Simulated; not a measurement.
The calculation used an electronic-structure code, DFT PBE, scalar-relativistic, plane waves, PAW. Settings: cutoff 420 eV, Γ-centred meshes spaced at most about 0.3 Å⁻¹ (2π included), Gaussian smearing. No spin polarisation.

Temperature and zero-point effects are left out.

Two relaxed structures of Sn3TeS2:

A.

```
Sn Te S
1.0
     4.03229    0.00000    0.00000
    -2.01614    3.49207    0.00000
     0.00000    0.00000   14.43504
Sn Te S
3 1 2
Direct
  0.33333 0.66667 0.06999
  0.33333 0.66667 0.41015
  0.00000 0.00000 0.58070
  0.00000 0.00000 0.94897
  0.66667 0.33333 0.66895
  0.66667 0.33333 0.32124
```

B.

```
Sn Te S
1.0
     3.78521   -2.13461    0.00000
     3.78521    2.13461    0.00000
    -0.12718    0.00000   10.37995
Sn Te S
3 1 2
Direct
  0.97849 0.97849 0.50175
  0.65022 0.65022 0.81204
  0.31869 0.31869 0.19167
  0.00951 0.00951 0.99900
  0.68552 0.68552 0.34158
  0.35268 0.35268 0.65396
```

Question: Which form is favoured at zero pressure, and by what margin per atom?

Answer: B is lower, by 55 meV/atom. A has space group P3m1 (No. 156), 33.9 Å³/atom and a gap of 0.10 eV on its mesh; B has Te and S ordered on rock salt sites, space group Cm (No. 8), 28.0 Å³/atom and a gap of 0.12 eV. Counting S or Te atoms around Sn (for each partner element, those within 1.25 times its shortest distance or 1.15 times the sum of covalent radii, where it is the nearest in units of that sum or under 1.3), A has Sn 3 and B has Sn 6. Origin: A, invented; B, invented, then shaken at random and relaxed again.

No dispersion correction is applied, so the spacing and binding between layers, chains or molecules are poorly described (P3m1), and this can change margins and order among such cells. These runs have no spin–orbit coupling, which can matter for Te. Kohn–Sham gaps at this level usually fall short of measured ones. The missing spin–orbit coupling can work the other way here. Cells relaxed within their symmetry can be saddle points.
